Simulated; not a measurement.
Method: DFT PBE, scalar-relativistic, plane waves, PAW. All cells share a 420 eV cutoff and Γ-centred k meshes spaced at most about 0.3 Å⁻¹ (about 0.25 or finer for metals, 2π included). No spin polarisation.

Temperature and zero-point effects are left out.

Two forms of Zn₂O were relaxed alike.

A.

```
Zn O
1.0
     3.02146    0.00000    0.00000
    -1.51073    2.61666    0.00000
     0.00000    0.00000    4.62653
Zn O
2 1
Direct
  0.66667 0.33333 0.71783
  0.33333 0.66667 0.28217
  0.00000 0.00000 0.00000
```

B.

```
Zn O
1.0
     3.00000    0.00000    0.00000
    -1.50000    2.59807    0.00000
     0.00000    0.00000    9.39625
Zn O
4 2
Direct
  0.33333 0.66667 0.39269
  0.66667 0.33333 0.89269
  0.33333 0.66667 0.10731
  0.66667 0.33333 0.60731
  0.00000 0.00000 0.25000
  0.00000 0.00000 0.75000
```

Question: Which form is favoured at zero pressure, and by what margin per atom?

Answer: A is lower, by 41 meV/atom. A has the anti-cadmium iodide type, space group P-3m1 (No. 164), 12.2 Å³/atom and no gap on its mesh; B has space group P6_3/mmc (No. 194), 12.2 Å³/atom and no gap. In A, Zn has 3 O at 2.18 Å, 3 Zn at 2.67 Å and 9 Zn at 3.02–3.14 Å; around O lie 6 Zn at 2.18 Å. In B, around Zn lie 3 O at 2.19 Å, 4 Zn at 2.66–2.68 Å and 6 Zn at 3.00 Å; around O lie 6 Zn at 2.19 Å. Both come from invented guesses. The lowest form computed isn't among them: it has space group P3m1 (No. 156), 13.9 Å³/atom and lies 75 meV/atom below the best shown.

Cells relaxed within their symmetry can be saddle points. Some types were kept out of the candidates beforehand, so the set may lack a known form.
